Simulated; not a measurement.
Relaxing ZnRe

Theory: DFT PBE, scalar-relativistic, plane waves, PAW. Cutoff 420 eV, Γ-centred k mesh, Gaussian smearing, no spin polarisation in the final step.

The start puts ZnRe on the caesium chloride structure type (Pm-3m, No. 221), with Zn in place of Cs, Re in place of Cl, at a guessed volume.

```yaml
crystal:
  lattice:
    - [3.10090, 0.00000, 0.00000]
    - [0.00000, 3.10090, 0.00000]
    - [0.00000, 0.00000, 3.10090]
  atoms:
    - { symbol: Zn, position: [0.00000, 0.00000, 0.00000] }
    - { symbol: Re, position: [0.50000, 0.50000, 0.50000] }
```

Cell and atoms relax at zero pressure; the relaxation can't lower the symmetry of the start. After a coarse first stage the cell is made exact in the group found at 0.06 Å.

The zero of energy is the elements' standard structures at the same level; no fitted shifts are applied.

(1) Describe the relaxed structure.

(2) What are its volume, energy, density and gap?

Answers

(1) It keeps Pm-3m (No. 221). The result has the caesium chloride structure. Conventional cell: a = 3.041 Å. Around Zn lie 8 Re at 2.63 Å and 6 Zn at 3.04 Å; around Re lie 8 Zn at 2.63 Å and 6 Re at 3.04 Å.

```xyz
2
Lattice="3.0415 0.0000 0.0000 0.0000 3.0415 0.0000 0.0000 0.0000 3.0415" Properties=species:S:1:pos:R:3 pbc="T T T"
Zn    0.0000    0.0000    0.0000
Re    1.5207    1.5207    1.5207
```

(2) The volume per atom is 14.07 Å³ and the density is 14.85 g/cm³. The energy over the elements is 0.59 eV/atom and the gap on the 18×18×18 mesh is 0 eV (a metal).

The final run used a 18×18×18 mesh on its 2-atom cell and 0.10 eV smearing. For metals, differences of a few meV/atom aren't resolved. Spin–orbit coupling is left out. A later test with randomly moved atoms lowered the energy by 318 meV/atom on a coarse mesh, so it isn't stable against such moves and is likely a saddle point held by symmetry.

Cost: 6 runs of about 9.9 core-minutes in all, on AMD EPYC 9B45 (Zen 5) (shared hosts).